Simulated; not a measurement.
## Calculated with an electronic-structure code: BeTe, relaxation

input.yaml:

```yaml
crystal:
  lattice:
    - [-0.01401861, 2.77706353, 2.70566052]
    - [2.71548925, 0.01260865, 2.67903226]
    - [2.69016495, 2.72511198, 0.03793294]
  atoms:
    - { symbol: Be, position: [0.00413, 0.00409, 0.015631] }
    - { symbol: Te, position: [0.245828, 0.256411, 0.250563] }
kpoints:
  mp_grid: { grid: [6, 6, 6], shift: [0.5, 0.0, 0.5] }
magnetization:
  spin_polarized: false
scf:
  occupations: { method: gaussian, width: 0.05 }
  lower_state_search: "off"
hamiltonian:
  pseudopotentials: { kind: paw }
  xc: r2scan
basis:
  ecutwfc: 500
  fft_grid_basis: typed
relax:
  max_steps: 40
  cell: { p_target: 0.0 }
output:
  forces: true
  stress: true
  eigenvalues: true
  bader: true
  populations: true
  elf: true
  write_potential: true
  volumetric_format: npy
  dos:
    e_range: [-12, 8]
    de: 0.05
    projected: { site_lists: { Be: [Be], Te: [Te] } }
  write_density: true
checkpoint:
  read: saved_state
```

Launch command:

```bash
dft run input.yaml --threads 2 --pin off --max-ram 2560MiB --backend cpu --events-out ev --progress --plain --runs-dir out
```

Origin of the cell: a known structure type with other elements, at an estimated volume, so it need not be a known compound.

The saved state is a converged single point of the same cell.

Steps («new basis» is an SCF on plane waves selected anew at the same cell):

```tsv
step	ΔF (meV/atom)	max force component (eV/Å)	P (GPa)	volume (Å³)	SCF iterations	step was
1	0.0	0.555	10.06	39.76	4	accepted
2	-87.8	0.047	1.64	44.08	6	accepted
3	-91.4	0.040	0.27	45.04	5	accepted
4	-91.6	0.000	0.01	45.23	4	accepted
5	-92.0	0.000	0.02	45.23	6	new basis
```

Step 1, with forces in eV/Å:

```xyz
2
Lattice="-0.014 2.777 2.706 2.715 0.013 2.679 2.690 2.725 0.038" Properties=species:S:1:pos:R:3:forces:R:3 pbc="T T T" step=1
Be    0.053    0.054    0.023   -0.176   -0.555   -0.287
Te    1.367    1.369    1.362    0.176    0.555    0.287
```

Step 2, with forces in eV/Å:

```xyz
2
Lattice="-0.016 2.828 2.793 2.801 -0.003 2.780 2.795 2.809 0.003" Properties=species:S:1:pos:R:3:forces:R:3 pbc="T T T" step=2
Be    0.039    0.025    0.015    0.008   -0.047   -0.041
Te    1.431    1.429    1.408   -0.008    0.047    0.041
```

Step 3, with forces in eV/Å:

```xyz
2
Lattice="0.004 2.823 2.827 2.829 0.003 2.827 2.827 2.822 0.005" Properties=species:S:1:pos:R:3:forces:R:3 pbc="T T T" step=3
Be    0.038    0.025    0.018    0.009   -0.026   -0.040
Te    1.453    1.432    1.426   -0.009    0.026    0.040
```

Step 5, with forces in eV/Å:

```xyz
2
Lattice="0.000 2.824 2.830 2.830 0.000 2.830 2.830 2.824 0.000" Properties=species:S:1:pos:R:3:forces:R:3 pbc="T T T" step=5
Be    0.038    0.023    0.015    0.000    0.000    0.000
Te    1.453    1.435    1.430    0.000    0.000    0.000
```

| Property | Result |
| --- | --- |
| Free energy lowered by | 92.0 meV/atom |
| Volume change | 13.76 % |
| Final pressure | 0.02 GPa |
| Relaxation steps listed | 5 |
| Formation energy (elements under the same functional, gases as molecules, uncorrected) | -0.465 eV/atom |
| Gap on the mesh | 2.55 eV |

Caveats: no spin-orbit coupling, though heavy elements are present.

The run took 92 s on 2 threads of Arm Neoverse N1, with other jobs on the host, peak memory 0.52 GiB, from a saved density.
